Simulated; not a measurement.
Trial structure of Be2Se3, not yet relaxed:

Space group P321 (No. 150). a = 4.059 Å, b = 4.059 Å, c = 6.352 Å, α = 90.00°, β = 90.00°, γ = 120.00°
```
atom  site  symmetry       x       y       z
  Be    2d       3.. 0.3333  0.6667  0.2500
  Se    3e       .2. 0.2500  0.2500  0.0000
```

Theory: DFT PBE, scalar-relativistic, plane waves, PAW. Plane waves to 420 eV, a k mesh through Γ of 6×6×4 on the computed 5-atom cell and Gaussian smearing (0.10 eV); no spin polarisation.

Formation energies are uncorrected and refer to the elements' standard structures at the same level.

Q: What does a single point on this coarse mesh give?

A: The pressure is 105.7 GPa (the mean over three directions, positive in compression), the largest force is 43.83 eV/Å, and the energy is +5.54 eV/atom against the elements. The shortest distance is 1.76 Å, so close that the PAW spheres overlap strongly and these values are rough.

Q: Is it a good guess?

A: A poor one: relaxing gains about 5.8 eV/atom (the start's value is from the coarse mesh, so the gain is rough) in 33 ionic steps and ends at −0.27 eV/atom on the finer mesh. The symmetry goes from P321 (No. 150) to P-62m (No. 189). The volume per atom grows by 17.5 %, from 18.1 to 21.3 Å³. The shortest distance goes from 1.76 Å (Se–Se) to 2.17 Å (Be–Se). Conventional cell: a = 6.470 Å, c = 2.937 Å. Be is surrounded by 3 Se at 2.17 Å; Se has 2 Be at 2.17 Å.

The last run used a 6×6×12 mesh (in the run's order of axes) for its 5-atom cell and Gaussian smearing of 0.10 eV. The reference form of Se is held partly by dispersion forces, which this level lacks. The relaxation can't lower the symmetry of the start, and the grade says only how near the guess is to its own end. Symmetry constrained the relaxation, so the result can be a saddle point.

Wall time of the runs with 5 atoms in the input, where recorded: PBE single point, 11 s; PBE cell relaxation (3 runs), 23 s to 5.3 min each. They ran on one thread of AMD EPYC (Zen 3). Launch command: `dft run input.yaml --threads 1 --pin off --max-ram 2560MiB --backend cpu --events-out ev --progress --plain --runs-dir out`. Each time covers all that its run computed. The hosts were shared, and the program was a development build.
